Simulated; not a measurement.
Level of theory: DFT PBE, scalar-relativistic, plane waves, PAW. Settings: cutoff 420 eV, Γ-centred meshes spaced at most about 0.3 Å⁻¹, and about 0.25 Å⁻¹ or finer for metals (2π included), Gaussian smearing. No spin polarisation.

All energies are static (0 K, no zero-point motion).

Question: Which of these relaxed structures of Li2AlO2 is the lowest in energy?
A.

Space group Immm (No. 71). a = 2.752 Å, b = 4.057 Å, c = 9.046 Å, α = 90.00°, β = 90.00°, γ = 90.00°
```csv
atom,site,symmetry,x,y,z
Li,4i,mm2,0.5000,0.5000,0.8036
Al,2a,mmm,0.0000,0.0000,0.0000
O,4j,mm2,0.5000,0.0000,0.8586
```

B.

Space group P-3m1 (No. 164). a = 2.834 Å, b = 2.834 Å, c = 7.471 Å, α = 90.00°, β = 90.00°, γ = 120.00°
```json
{"atom": "Li", "site": "2d", "symmetry": "3m.", "x": "0.6667", "y": "0.3333", "z": "0.3212"}
{"atom": "Al", "site": "1a", "symmetry": "-3m.", "x": "0.0000", "y": "0.0000", "z": "0.0000"}
{"atom": "O", "site": "2d", "symmetry": "3m.", "x": "0.3333", "y": "0.6667", "z": "0.1375"}
```

Answer: B. The other, A, lies 137 meV/atom higher. Counting O atoms around Al and Li (those within 1.25 times the shortest such distance or 1.15 times the sum of covalent radii): B has Li 3, Al 6; A has Li 4, Al 4. Both come from invented guesses.

In P-3m1, Immm an odd number of electrons in the primitive cell allows no gap without spin; a larger cell or a magnetic state could open one. Cells relaxed within their symmetry can be saddle points. Some candidate types were left out of the draw beforehand, so a known form may be missing.
